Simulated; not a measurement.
Is this Si4Ni3Pt structure stable?

It was reached by relaxing an invented guess, and it needn't be the stable form of this composition.

Level of theory: DFT PBE, scalar-relativistic, plane waves, PAW. Settings of the last relaxation (8-atom cell): 420 eV, 12×6×8 k points, Gaussian smearing of 0.10 eV, no spin polarisation.

```
CELL_PARAMETERS angstrom
3.36028 0.00000 0.00000
0.00000 6.18863 0.00000
0.00000 0.00000 4.81944
ATOMIC_POSITIONS crystal
Si 0.50000 0.23362 0.15385
Si 0.50000 0.76638 0.15385
Si 0.00000 0.00000 0.84168
Si 0.00000 0.50000 0.83659
Ni 0.50000 0.23770 0.66684
Ni 0.50000 0.76230 0.66684
Ni 0.00000 0.00000 0.34023
Pt 0.00000 0.50000 0.34014
```

Energies over the elements count from the elements' standard structures at the same level, with no fitted energy shifts.

Task: These tests were run: energy against the elements; random kick, then relaxation without symmetry; phonons on a 2×1×2 q mesh. What do they show?

Result:

```json
{"test": "energy against the elements", "result": "−0.46 eV/atom"}
{"test": "random kick, then relaxation without symmetry", "result": "returns"}
{"test": "phonons on a 2×1×2 q mesh", "result": "no imaginary mode on the mesh"}
```

It fails none of these tests. Whether a mixture of other phases lies lower isn't tested here.

Spin–orbit coupling, which can matter for Pt, is left out. Trial moments died out on the coarse mesh, so the last step has no spin; another magnetic start might hold. The kick test ran on a coarse mesh. The run for the phonons used a 12×6×8 k mesh and Fermi–Dirac smearing of 0.15 eV.

Wall times, where recorded: PBE single point (8 atoms), 29 s; PBE cell relaxation (2 runs, 8 atoms), 2.2 to 2.8 min each; PBE phonon run, 41 min. They ran on 4 threads of Arm Neoverse V1. Launch command: `dft run input.yaml --threads 4 --pin off --max-ram 8192MiB --backend cpu --events-out ev --progress --plain --runs-dir out`. Each time covers all that its run computed. The hosts were shared, so the times are rough. The program was a development build.
